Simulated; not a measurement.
Crystal: CuO.

```
Cu O
1.0
     2.83633    0.00000    0.00000
    -1.41816    2.45633    0.00000
     0.00000    0.00000    2.76811
Cu O
1 1
Direct
  0.00000 0.00000 0.00000
  0.66667 0.33333 0.50000
```

Measurements of this composition are mostly on another form, of space group No. 15.

- Program: an electronic-structure code
- Task: relaxation of cell and atoms
- Functional: PBEsol
- Potentials or basis: all-electron LAPW, scalar-relativistic
- Basis error allowed: 0.002 eV/atom
- k mesh: 9 × 9 × 8
- Occupations: fermi-dirac, width 0.05 eV
- Spin: no spin polarisation

At the start: volume 9.64 Å³/atom.

Problem. Where does the relaxation end?

Solution. Over 6 steps the energy falls by 23.8 meV/atom and the volume is 9.19 Å³/atom (-4.7 %); space group P-6m2 (No. 187, to 0.05 Å).

Step by step:
```
step  energy change (eV)  largest force (eV/Å)  volume (Å³)
   1              0.0000                0.0000        19.29
   2             -0.0381                0.0000        18.86
   3             -0.0473                0.0000        18.31
   4             -0.0475                0.0000        18.39
   5             -0.0475                0.0000        18.39
   6             -0.0476                0.0000        18.39
```

Final structure:
```yaml
crystal:
  lattice:
    - [2.82977, 0.00000, 0.00000]
    - [-1.41488, 2.45065, 0.00000]
    - [0.00000, 0.00000, 2.65127]
  atoms:
    - { symbol: Cu, position: [0.00000, 0.00000, 0.00000] }
    - { symbol: O, position: [0.66667, 0.33333, 0.50000] }
```

Caveat: the k mesh is thin for a metal, which can move the energy by tens of meV per atom; the run has no spin polarisation.

The PBEsol cell relaxation behind this (2 atoms in its input) took 47 s on one thread of Arm Neoverse V2, with a peak memory of 0.3 GiB. Command: `dft run input.yaml --threads 1 --pin off --max-ram 3072MiB --backend cpu --events-out ev --progress --plain --runs-dir out`. The host was shared, and the program was a development build.
